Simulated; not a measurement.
The calculation used DFT PBE, scalar-relativistic, plane waves, PAW. All cells share a 420 eV cutoff and Γ-centred k meshes spaced about 0.3 Å⁻¹ or finer (0.25 for metals, 2π included). No spin polarisation in the final relaxations.

All energies are static (0 K, no zero-point motion). All come from trial cells, and lower structures may exist.

Question: Which of these relaxed structures of Nb2Te5 is the lowest in energy?
A.

```
CELL_PARAMETERS angstrom
3.59510 0.00000 0.00000
-1.79755 3.11345 0.00000
0.00000 0.00000 18.33749
ATOMIC_POSITIONS crystal
Nb 0.00000 0.00000 0.71806
Nb 0.00000 0.00000 0.28194
Te 0.66667 0.33333 0.82112
Te 0.33333 0.66667 0.61496
Te 0.33333 0.66667 0.17888
Te 0.66667 0.33333 0.38504
Te 0.00000 0.00000 0.00000
```

B.

```
CELL_PARAMETERS angstrom
7.54058 -1.71266 0.00000
7.54058 1.71266 0.00000
-0.39229 0.00000 8.48808
ATOMIC_POSITIONS crystal
Nb 0.45156 0.45156 0.65105
Nb 0.54844 0.54844 0.34895
Te 0.10295 0.10295 0.60679
Te 0.16915 0.16915 0.19670
Te 0.83085 0.83085 0.80330
Te 0.89705 0.89705 0.39321
Te 0.00000 0.00000 0.00000
```

Answer: A. It has space group P-3m1 (No. 164); the next, B, with space group C2/m (No. 12), lies 69 meV/atom higher. Counting Te atoms around Nb (those within 1.25 times the shortest such distance or 1.15 times the sum of covalent radii, 1.27 where that leaves under three; a plus sign parts nearer from farther groups), the lowest has Nb 6 and the next has Nb 6+2. The next holds Te–Te units of three or more atoms (shortest 2.98 Å); in the lowest the shortest Te–Te distance is 3.60 Å.

No dispersion correction is applied, so the spacing and binding between layers, chains or molecules are poorly described (P-3m1, C2/m), and this can change margins and order among such cells. These runs have no spin–orbit coupling, which can matter for Te. The P-3m1 cell has imaginary phonons, to 67i cm⁻¹, and moving its atoms led to a cell 64 meV/atom lower. Without a clear test, and held by symmetry: C2/m. Some candidate types were left out of the draw beforehand, so a known form may be missing.

Cost: 4 of the runs behind this (inputs of 7 atoms; 1 unconverged or failed) lasted 18 s to 5.3 min of wall time each, on one thread of Intel Xeon 6975P-C (Granite Rapids). Launch command: `dft run input.yaml --threads 1 --pin off --max-ram 2560MiB --backend cpu --events-out ev --progress --plain --runs-dir out`. The hosts were shared, and the program was a development build.
